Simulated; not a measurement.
**PtSe2: a single-point run**

Aim: a sound single-point run of PtSe2. The structure is shown as the input types it. The cell is built on a prototype (CdCl2 type) and needn't be the phase found in nature.

Program: an electronic-structure code. Level of theory: density functional or hybrid calculation with the settings of its input, plane waves (as first typed). These are calculated values, not measurements.

### 1 The system as given

Symmetry: R-3m, No. 166, trigonal system. Conventional cell: a = 3.691 Å, b = 3.691 Å, c = 17.282 Å, α = 90.00°, β = 90.00°, γ = 120.00°. Pt (site symmetry -3m) has 6 Se at 2.51 Å as nearest neighbours. Se (site symmetry 3m) is surrounded by 3 Pt at 2.51 Å.

Structure file:

```
Pt Se
1.0
     1.84570    1.06562    5.76071
    -1.84570    1.06562    5.76071
     0.00000   -2.13123    5.76071
Pt Se
1 2
Direct
  0.00000 0.00000 0.00000
  0.25678 0.25678 0.25678
  0.74322 0.74322 0.74322
```

### 2 Input and run

Input file input.yaml:

```yaml
crystal:
  lattice:
    - [1.8457016919, 1.0656163687, 5.7607123393]
    - [-1.8457016919, 1.0656163687, 5.7607123393]
    - [0.0, -2.1312327373, 5.7607123393]
  atoms:
    - { symbol: Pt, position: [0.0, 0.0, 0.0] }
    - { symbol: Se, position: [0.2567812155, 0.2567812155, 0.2567812155] }
    - { symbol: Se, position: [0.7432187845, 0.7432187845, 0.7432187845] }
kpoints:
  mp_grid: { grid: [6, 6, 6] }
hamiltonian:
  xc: pbe
scf:
  occupations: { method: fixed }
  n_extra_bands: 4
  max_iter: 69
output:
  forces: true
  stress: true
  eigenvalues: true
basis:
  ecutrho_ratio: 1
```

Run with:

```
$ dft run input.yaml --threads 4 --pin off --max-ram 3686MiB --backend cpu --events-out ev --progress --plain --runs-dir out
```

What happens when this is run?

The run converged and reported no error, with warnings (cutoff below recommended). It gives a pressure of 20 GPa, which is large; a structure far from rest gives such values too, whatever the setting.

The suspect setting: basis.ecutrho_ratio is 1. The density grid can't hold the products of the orbitals.

To check: delete basis.ecutrho_ratio (the default then holds).

Of two timed runs behind this (inputs of 3 atoms), the shorter needed 1.8 s of wall time and the longer 2.4 s, on 4 threads of Arm Neoverse N1. Among them: PBE single point, 1.8 s. The hosts were shared, so the times are rough. The program was a development build.
